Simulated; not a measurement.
# Cr, beta-Sn type: geometry optimisation

Computed with DFT, LDA (PW92), plane waves (420 eV) with PAW, scalar-relativistic. (PAW data from PBE, frozen cores regenerated.)

k-point mesh 14×14×10, Fermi-Dirac smearing 0.05 eV, starting moments 1.50 ×2 μB. Cell and atoms relax.

Starting structure:

```yaml
crystal:
  lattice:
    - [-2.2592229202, 2.2592229202, 1.2335357144]
    - [2.2592229202, -2.2592229202, 1.2335357144]
    - [2.2592229202, 2.2592229202, -1.2335357144]
  atoms:
    - { symbol: Cr, position: [0.0, 0.0, 0.0], spin: 1.5 }
    - { symbol: Cr, position: [0.75, 0.25, 0.5], spin: 1.5 }
hamiltonian:
  xc: lda
  pseudopotentials:
    kind: paw
    paw:
      Cr: "pseudopotentials/Cr.paw"
basis:
  ecutwfc: 420
  fft_grid_basis: typed
kpoints:
  mp_grid: { grid: [14, 14, 10], shift: [0, 0, 0] }
magnetization:
  spin_polarized: true
scf:
  occupations: { method: fermi_dirac, width: 0.05 }
relax:
  max_steps: 60
  f_tol: 0.01
  cell: {}
```

Problem. The pressure at the start is -18.6 GPa. By how much does the volume change?

Solution. From 12.59 to 11.03 Å³ per atom, -12.4 %. The final cell has a = 2.333 Å, b = 4.808 Å, c = 7.864 Å.

The cell has left the beta-Sn structure type; it ends in Fddd.

Problem. How much energy does the relaxation gain?

Solution. 616.1 meV per atom.

Path of the relaxation (the plane waves are chosen anew near the end, which can shift the energy a little):

```json
{"step": "0", "E − E(final) (meV/atom)": "616.14", "V (Å³/atom)": "12.592", "P (GPa)": "-18.58", "max force (eV/Å)": "0.004"}
{"step": "1", "E − E(final) (meV/atom)": "550.01", "V (Å³/atom)": "11.739", "P (GPa)": "-5.08", "max force (eV/Å)": "0.006"}
{"step": "2", "E − E(final) (meV/atom)": "545.64", "V (Å³/atom)": "11.444", "P (GPa)": "0.85", "max force (eV/Å)": "0.005"}
{"step": "3", "E − E(final) (meV/atom)": "545.55", "V (Å³/atom)": "11.483", "P (GPa)": "0.02", "max force (eV/Å)": "0.003"}
{"step": "4", "E − E(final) (meV/atom)": "545.52", "V (Å³/atom)": "11.486", "P (GPa)": "-0.05", "max force (eV/Å)": "0.002"}
{"step": "5", "E − E(final) (meV/atom)": "539.97", "V (Å³/atom)": "11.603", "P (GPa)": "-2.47", "max force (eV/Å)": "0.061"}
{"step": "6", "E − E(final) (meV/atom)": "477.50", "V (Å³/atom)": "11.552", "P (GPa)": "-2.41", "max force (eV/Å)": "0.072"}
{"step": "7", "E − E(final) (meV/atom)": "340.59", "V (Å³/atom)": "11.392", "P (GPa)": "-1.80", "max force (eV/Å)": "0.078"}
{"step": "8", "E − E(final) (meV/atom)": "184.31", "V (Å³/atom)": "11.173", "P (GPa)": "-0.99", "max force (eV/Å)": "0.081"}
{"step": "9", "E − E(final) (meV/atom)": "66.47", "V (Å³/atom)": "10.937", "P (GPa)": "1.35", "max force (eV/Å)": "0.047"}
{"step": "10", "E − E(final) (meV/atom)": "34.58", "V (Å³/atom)": "10.887", "P (GPa)": "1.19", "max force (eV/Å)": "0.000"}
{"step": "11", "E − E(final) (meV/atom)": "32.90", "V (Å³/atom)": "10.929", "P (GPa)": "-0.36", "max force (eV/Å)": "0.001"}
{"step": "12", "E − E(final) (meV/atom)": "32.87", "V (Å³/atom)": "10.918", "P (GPa)": "0.00", "max force (eV/Å)": "0.001"}
{"step": "13", "E − E(final) (meV/atom)": "6.73", "V (Å³/atom)": "10.918", "P (GPa)": "3.22", "max force (eV/Å)": "0.000"}
{"step": "14", "E − E(final) (meV/atom)": "0.70", "V (Å³/atom)": "11.003", "P (GPa)": "0.66", "max force (eV/Å)": "0.003"}
{"step": "15", "E − E(final) (meV/atom)": "0.15", "V (Å³/atom)": "11.023", "P (GPa)": "0.04", "max force (eV/Å)": "0.001"}
{"step": "16", "E − E(final) (meV/atom)": "0.15", "V (Å³/atom)": "11.025", "P (GPa)": "0.00", "max force (eV/Å)": "0.000"}
{"step": "17", "E − E(final) (meV/atom)": "0.00", "V (Å³/atom)": "11.025", "P (GPa)": "0.04", "max force (eV/Å)": "0.000"}
{"step": "18", "E − E(final) (meV/atom)": "0.00", "V (Å³/atom)": "11.026", "P (GPa)": "0.00", "max force (eV/Å)": "0.000"}
{"step": "19", "E − E(final) (meV/atom)": "0.00", "V (Å³/atom)": "11.026", "P (GPa)": "0.00", "max force (eV/Å)": "0.000"}
```

The k-point mesh keeps fewer symmetry operations than the starting structure has, so the cell can leave it.

Problem. Which magnetic state does it end in?

Solution. non-magnetic.

Cost: the run behind this (2 atoms in its input) took 6.2 min of wall time on 2 threads of Arm Neoverse V1. The host was shared, so the time is rough. The program was a development build.
